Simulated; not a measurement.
## ThCo₂: settings compared

The input file (plane waves):

```yaml
crystal:
  lattice:
    - [0.0, 3.986275, 0.0]
    - [3.986275, 0.0, 0.0]
    - [1.993137, 1.993137, -4.847105]
  atoms:
    - { symbol: Co, position: [0.75, 0.25, 0.5] }
    - { symbol: Co, position: [0.25, 0.75, 0.5] }
    - { symbol: Th, position: [0.0, 0.0, 0.0] }
  symmetry: { tolerance: 0.0003 }
kpoints:
  mp_grid: { grid: [5, 5, 5], shift: [0, 0, 0] }
magnetization:
  spin_polarized: false
scf:
  occupations: { method: fermi_dirac }
hamiltonian:
  pseudopotentials: { kind: paw }
  xc: pbe
basis:
  ecutwfc: 420
output:
  forces: true
  stress: true
  eigenvalues: true
```

The command:

```bash
dft run input.yaml --threads 1 --pin off --max-ram 2560MiB --backend cpu --events-out ev --progress --plain --runs-dir out
```

Origin of the cell: a known structure type with other elements, at an estimated volume, so it need not be a known compound.

The smearing width isn't typed, so it takes its default of 0.1 eV.

Output of this run (shortened):

```
Pseudopotentials: kind: paw
Pseudopotential: Co, paw, valence charge 17, recommended cutoff 420 eV (normal), Co.paw
Pseudopotential: Th, paw, valence charge 12, recommended cutoff 420 eV (normal), Th.paw
Functional definition: PBE
  exchange = pbe_x(kappa = kappa, mu = beta*pi^2/3)
  correlation = pbe_c(beta = beta)
Crystal: 3 atoms, lattice volume = 77.022 Å³
Basis set: ecut = 420 eV, 1509 PW (Γ), exchange–correlation on 54×54×80 points (8 copies of the dense FFT grid, shifted against one another)
Bands: 28, of which v1, the nominal top of the filled ones, is band 23 counted from 1 (22 counted from 0)
Symmetry: 16 space group operations
Space group: I4/mmm (ITA 139), of the structure as read, at distance tolerance 1.3e-3 Å
k-points: 18 of 125
[… 4 lines left out …]
Initial density: superposition of atomic densities (neutral atoms: chi_scale 0, normalization atom), corrected by the library's trained network
Functional: x = pbe(κ = 0.804, μ = 0.219515), c = pbe(β = 0.066725)
SCF iter   1: F=—  HF=-23483.668601 eV  Δρ=7.21e-3  dr2=3.89e-2
SCF iter   2: F=—  HF=-23483.667509 eV  Δρ=2.15e-3  dr2=3.49e-3
SCF iter   3: F=—  HF=-23483.667558 eV  Δρ=6.86e-4  dr2=2.37e-4
SCF iter   4: F=—  HF=-23483.667583 eV  Δρ=2.57e-4  dr2=5.28e-5
SCF iter   5: F=—  HF=-23483.667590 eV  Δρ=8.12e-5  dr2=6.25e-6
SCF iter   6: F=—  HF=-23483.667590 eV  Δρ=4.25e-5  dr2=1.55e-6
SCF iter   7: F=-23483.667590 eV  HF=-23483.667589 eV  Δρ=5.86e-6  dr2=3.59e-8
SCF 1 converged in 7 iterations: F = -23483.667590 eV  dr2 = 3.59e-8
SCF converged after 7 iterations
Free energy (F): -23483.667590 eV
Harris-Foulkes:  -23483.667589 eV  (|F-HF|=8.64e-9)
Internal energy: -23483.374866 eV  (E = F + TS)
E sigma→0 (E₀):  -23483.521228 eV
Entropy (-TS):   -0.292723 eV (-97.574 meV/atom)
Fermi energy:    10.624456 eV
--- Per-component energies (eV) ---
  E_band       = -786.219937
  E_kinetic    = 1119.789316
  E_local      = -8909.866505  (includes V_loc(G=0)·N_el)
  E_nonlocal   = 1077.342034
  E_hartree    = 3769.211655
  E_xc         = -697.157899
  E_vxc        = -574.749772  (∫ρ·V_xc dr)
  E_paw        = -15086.067035  (= ΣΔE_a)
  E_vpaw       = -1037.159292  (= ΣTr[D̂ρ^β])
  E_aug_tail   = 0.000153  (compensation charges beyond the density's cutoff)
  E_ewald      = -4756.626584
  E_smearing   = -0.292723  (= −TS)
  Σ components = -23483.667590   (vs F -23483.667590, Δ=0.00e0)
--- Forces (eV/Å), atoms counted from 1 ---
  atom   1  Co    -0.000000     0.000000     0.000000
  atom   2  Co     0.000000    -0.000000    -0.000000
  atom   3  Th     0.000000    -0.000000     0.000000
  max |Σ_I F_I| component: 3.47e-18 eV/Å
--- Stress (GPa, compression-positive) ---
      -16.904298      -0.000000      -0.000000
       -0.000000     -16.904298      -0.000000
       -0.000000      -0.000000     -21.771331
  P = ⅓ Tr σ = -18.5266 GPa (-185.266 kbar)
```

The same input was run again with these changes:

1. `accuracy` default → high; `hamiltonian.hubbard` default → { sites: [{ species: Co, l: d, u_eff: 2.0 }], double_counting: amf }; `crystal.symmetry` { tolerance: 0.0003 } → { detect: false }
2. `scf.occupations.method` fermi_dirac → cold; `scf.occupations.width` default → 0.15
3. `scf.mixing.algorithm` default → anderson; `scf.mixing.beta` default → 0.3; `scf.mixing.ndim` default → 16; `scf.convergence.dr2_threshold` default → 1.0e-09
4. `basis.xc_grid` default → 1

```csv
run,end,SCF iterations,P (GPa),max force component (eV/Å),moment (μB),ΔE(σ→0) (meV/atom)
base,converged,7,-18.53,0.000,–,0
1,converged,21,-18.48,0.000,–,–
2,converged,8,-18.97,0.000,–,3.67
3,converged,14,-18.53,0.000,–,0.00
4,converged,7,-18.53,0.000,–,0.00
```

Energies are compared only where functional, datasets, charge and starting cell are the same.

Caveats of the base run: no spin polarisation, so a magnetic state may lie lower; no spin-orbit coupling, though heavy elements are present; the k mesh is coarse if the cell is a metal.

The base run took 3.2 s on 1 thread of Arm Neoverse V1 (shared host), peak memory 0.35 GiB, from the program's own first density.
